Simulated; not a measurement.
Input

```yaml
crystal:
  lattice:
    - [-2.8150850444, 2.8150850444, 2.8150850444]
    - [2.8150850444, -2.8150850444, 2.8150850444]
    - [2.8150850444, 2.8150850444, -2.8150850444]
  atoms:
    - { symbol: K, position: [0.0, 0.0, 0.0] }
hamiltonian:
  xc: revpbe
  pseudopotentials:
    kind: paw
    paw:
      K: "pseudopotentials/K.paw"
basis:
  ecutwfc: 420
  fft_grid_basis: typed
kpoints:
  mp_grid: { grid: [14, 14, 14], shift: [0, 0, 0] }
magnetization:
  spin_polarized: false
scf:
  occupations: { method: fermi_dirac, width: 0.1 }
output:
  stress: true
```

and its output:

```
Engine: dft, aarch64-unknown-linux-gnu
Pseudopotentials: kind: paw
Pseudopotential: K, paw, valence charge 9, recommended cutoff 420 eV (normal) 
Functional definition: revPBE
  parameter kappa = 1.245
  parameter beta = 0.06672455060314922
  exchange = pbe_x(kappa = kappa, mu = beta*pi^2/3)
  correlation = pbe_c(beta = beta)
Crystal: 1 atoms, lattice volume = 89.235 Å³
Basis set: ecut = 420 eV, 1745 PW (Γ)
Bands: 9, of which v1, the nominal top of the filled ones, is band 5 counted from 1 (4 counted from 0)
Symmetry: 48 space group operations
Space group: Im-3m (ITA 229), of the structure as read, at distance tolerance 4.5e-5 Å
k-points: 104 of 2744
Non-local potential: K, projectors of the file, l = 0: 3, l = 1: 2, l = 2: 2
PAW form: soft (Blöchl's): semilocal exchange-correlation on the pseudo side does not see the compensation charge
PAW frozen core: K, regenerated for the run's functional, and the local potential with it (the file was generated under x = pbe(κ = 0.804, μ = 0.2195149727645171), c = pbe(β = 0.06672455060314922))
PAW one-centre angular grid: K, 110 points (default); XC on 64 Gauss nodes
Initial density: superposition of atomic densities (neutral atoms: chi_scale 0, normalization atom), corrected by the library's trained network
Initial wavefunctions: pseudopotential atomic-orbital guess
Functional: x = revpbe(κ = 1.245, μ = 0.2195149727645171), c = pbe(β = 0.06672455060314922)
SCF iter   1: F=—  HF=-1540.884858 eV  |F-HF|=—  |Δ(HF+E_count)|=         —  Δρ=1.22e-3  dr2=6.26e-4  ethr=1.77e-3  ⟨swp⟩=5.5  Hψ=7006  notcnv=0
SCF iter   2: F=—  HF=-1540.884966 eV  |F-HF|=—  |Δ(HF+E_count)|=   1.08e-4  Δρ=7.00e-4  dr2=3.07e-4  ethr=6.96e-6  ⟨swp⟩=2.5  Hψ=2233  notcnv=0
SCF iter   3: F=—  HF=-1540.885360 eV  |F-HF|=—  |Δ(HF+E_count)|=   3.94e-4  Δρ=2.77e-4  dr2=4.34e-5  ethr=3.41e-6  ⟨swp⟩=2.0  Hψ=1438  notcnv=0
SCF iter   4: F=—  HF=-1540.885349 eV  |F-HF|=—  |Δ(HF+E_count)|=   1.07e-5  Δρ=1.24e-4  dr2=8.77e-6  ethr=4.82e-7  ⟨swp⟩=2.0  Hψ=1291  notcnv=0
SCF iter   5: F=—  HF=-1540.885351 eV  |F-HF|=—  |Δ(HF+E_count)|=   1.10e-6  Δρ=3.15e-5  dr2=7.45e-7  ethr=9.74e-8  ⟨swp⟩=2.0  Hψ=1395  notcnv=0
SCF iter   6: F=-1540.885351 eV  HF=-1540.885351 eV  |F-HF|=9.11e-9  |Δ(HF+E_count)|=   8.92e-8  Δρ=4.41e-6  dr2=3.96e-8  ethr=1.11e-9  ⟨swp⟩=2.2  Hψ=3264  notcnv=0
SCF 1 converged in 6 iterations: F = -1540.885351 eV  dr2 = 3.96e-8
SCF converged after 6 iterations
Free energy (F): -1540.885351 eV
Harris-Foulkes:  -1540.885351 eV  (|F-HF|=9.11e-9)
Internal energy: -1540.857237 eV  (E = F + TS)
E sigma→0 (E₀):  -1540.871294 eV
Entropy (-TS):   -0.028114 eV (-28.114 meV/atom)
Fermi energy:    1.154871 eV
--- Per-component energies (eV) ---
  E_band       = -149.827170
  E_kinetic    = 252.047200
  E_local      = -796.577131  (includes V_loc(G=0)·N_el)
  E_nonlocal   = 12.176759
  E_hartree    = 286.969760
  E_xc         = -134.182219
  E_vxc        = -163.033285  (∫ρ·V_xc dr)
  E_paw        = -784.295546  (= ΣΔE_a)
  E_vpaw       = -28.385742  (= ΣTr[D̂ρ^β])
  E_aug_tail   = -0.000003  (compensation charges beyond the density's cutoff)
  E_ewald      = -376.959961
  E_core_change = -0.036095  (= ΣΔE_core)
  E_smearing   = -0.028114  (= −TS)
  E_closure    = 0.000000  (closes the sum)
  Σ components = -1540.885351   (vs F -1540.885351, Δ=0.00e0)
--- Stress (GPa, compression-positive) ---
       -0.275628      -0.000000      -0.000000
        0.000000      -0.275628      -0.000000
        0.000000       0.000000      -0.275628
  P = ⅓ Tr σ = -0.2756 GPa (-2.756 kbar)
```

Timing: a run of the revPBE equation of state behind this took 2.1 s of wall time on 4 threads (processor not recorded). The program was a development build.
